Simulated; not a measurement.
The calculation used an electronic-structure code, DFT PBE, scalar-relativistic, plane waves, PAW. The screen uses 420 eV, coarse Γ-centred meshes (up to 0.6 Å⁻¹ on the start cell), Gaussian smearing of 0.15 eV, tolerances of 0.08 eV/Å and 0.8 GPa and 16 steps at most, with the symmetry of each start kept. No spin polarisation. Energies are free energies per atom, good to about 0.1 eV/atom between metallic cells, end volumes are rough, and groups of ends are read at 0.1 Å.

Two unrelaxed guesses for Sc2Ga3N3:

A.

```
CELL_PARAMETERS angstrom
2.54975 1.47210 5.72240
-2.54975 1.47210 5.72240
0.00000 -2.94420 5.72240
ATOMIC_POSITIONS crystal
Sc 0.24710 0.24710 0.24710
Sc 0.75290 0.75290 0.75290
Ga 0.50000 0.50000 0.50000
Ga 0.08130 0.08130 0.08130
Ga 0.91870 0.91870 0.91870
N 0.50000 0.50000 0.00000
N 0.00000 0.50000 0.50000
N 0.50000 0.00000 0.50000
```

B.

```
CELL_PARAMETERS angstrom
3.20000 0.00000 0.00000
-1.60000 2.77128 0.00000
0.00000 0.00000 13.30000
ATOMIC_POSITIONS crystal
Sc 0.33333 0.66667 0.09400
Sc 0.66667 0.33333 0.90600
Ga 0.66667 0.33333 0.33500
Ga 0.33333 0.66667 0.66500
Ga 0.00000 0.00000 0.50000
N 0.66667 0.33333 0.18000
N 0.33333 0.66667 0.82000
N 0.00000 0.00000 0.00000
```

Problem. Does the order of the two change on relaxation?

Solution. As given, B is lower by 0.90 eV/atom. Relaxed, B is lower by 1.00 eV/atom, so the order holds. A goes from R-3m at 16.1 Å³/atom to R-3m at 19.3 Å³/atom and gains 0.11 eV/atom. B goes from P-3m1 at 14.7 Å³/atom to P-3m1 at 14.3 Å³/atom and gains 0.20 eV/atom. The closest pair in A goes from Sc–N at 2.09 Å to Sc–N at 1.98 Å. The closest pair in B goes from Ga–N at 2.06 Å to Ga–N at 1.80 Å. At the end: counting N atoms around Ga and Sc (those within 1.25 times the shortest such distance or 1.15 times the sum of covalent radii, 1.27 where that leaves under three; the shortest distance is added where it exceeds 1.18 times the sum of covalent radii; a slash parts the counts of unlike sites), A has Sc 3, Ga 6 from 3.1 Å/6 from 3.2 Å and B has Sc 6, Ga 1/6 from 4.1 Å.

Timing: of two of the runs behind this (PBE cell relaxation; inputs of 8 atoms), the shorter took 8.9 s of wall time and the longer 17 s, on one thread of AMD EPYC 9R45 (Zen 5). Launch command: `dft run input.yaml --threads 1 --pin off --max-ram 2560MiB --backend cpu --events-out ev --progress --plain --runs-dir out`. The hosts were shared with other jobs. The program was a development build.
